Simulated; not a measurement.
Method: DFT PBE, scalar-relativistic, plane waves, PAW. All cells share a 420 eV cutoff and Γ-centred k meshes spaced at most about 0.3 Å⁻¹ (about 0.25 or finer for metals, 2π included). No spin polarisation in the final relaxations.

Temperature and zero-point effects are left out. All come from trial cells, and lower structures may exist.

Problem. Which of these relaxed structures of HfGa2SeS2 is the lowest in energy?
A.

Space group P4/mmm (No. 123). a = 5.174 Å, b = 5.174 Å, c = 5.165 Å, α = 90.00°, β = 90.00°, γ = 90.00°
```json
{"atom": "Hf", "site": "1b", "symmetry": "4/mmm", "x": "0.0000", "y": "0.0000", "z": "0.5000"}
{"atom": "Ga", "site": "2h", "symmetry": "4mm", "x": "0.5000", "y": "0.5000", "z": "0.2521"}
{"atom": "Se", "site": "1a", "symmetry": "4/mmm", "x": "0.0000", "y": "0.0000", "z": "0.0000"}
{"atom": "S", "site": "2f", "symmetry": "mmm.", "x": "0.0000", "y": "0.5000", "z": "0.0000"}
```

B.

Space group P4/mmm (No. 123). a = 5.469 Å, b = 5.469 Å, c = 4.991 Å, α = 90.00°, β = 90.00°, γ = 90.00°
```tsv
atom	site	symmetry	x	y	z
Hf	1b	4/mmm	0.0000	0.0000	0.5000
Ga	2f	mmm.	0.0000	0.5000	0.0000
Se	1a	4/mmm	0.0000	0.0000	0.0000
S	2h	4mm	0.5000	0.5000	0.2922
```

C.

Space group P-6m2 (No. 187). a = 4.939 Å, b = 4.939 Å, c = 7.952 Å, α = 90.00°, β = 90.00°, γ = 120.00°
```tsv
atom	site	symmetry	x	y	z
Hf	1a	-6m2	0.0000	0.0000	0.0000
Ga	1d	-6m2	0.3333	0.6667	0.5000
Ga	1e	-6m2	0.6667	0.3333	0.0000
Se	1c	-6m2	0.3333	0.6667	0.0000
S	2g	3m.	0.0000	0.0000	0.7007
```

D.

Space group P4/mmm (No. 123). a = 4.951 Å, b = 4.951 Å, c = 5.649 Å, α = 90.00°, β = 90.00°, γ = 90.00°
```csv
atom,site,symmetry,x,y,z
Hf,1a,4/mmm,0.0000,0.0000,0.0000
Ga,1b,4/mmm,0.0000,0.0000,0.5000
Ga,1c,4/mmm,0.5000,0.5000,0.0000
Se,1d,4/mmm,0.5000,0.5000,0.5000
S,2e,mmm.,0.0000,0.5000,0.5000
```

Solution. C. It has space group P-6m2 (No. 187); the next, B, with space group P4/mmm (No. 123), lies 0.60 eV/atom higher. The shortest distance is 2.38 Å (Hf–S) in the lowest and 2.07 Å (S–S) in the next. The next holds S–S pairs (shortest 2.07 Å); in the lowest the shortest S–S distance is 3.19 Å.

Weakly bound directions are ill-defined at this level, which has no dispersion term (P-6m2), and this can change margins and order among such cells. Spin–orbit coupling, which can matter for Hf, is left out. Cells relaxed within their symmetry can be saddle points. Some candidate types were left out of the draw beforehand, so a known form may be missing.

Run times: 4 of the runs behind this (PBE cell relaxation; inputs of 6 atoms) needed 47 to 91 s of wall time each, on one thread of AMD EPYC 9R45 (Zen 5). Launch command: `dft run input.yaml --threads 1 --pin off --max-ram 2560MiB --backend cpu --events-out ev --progress --plain --runs-dir out`. The hosts were shared, and the program was a development build.
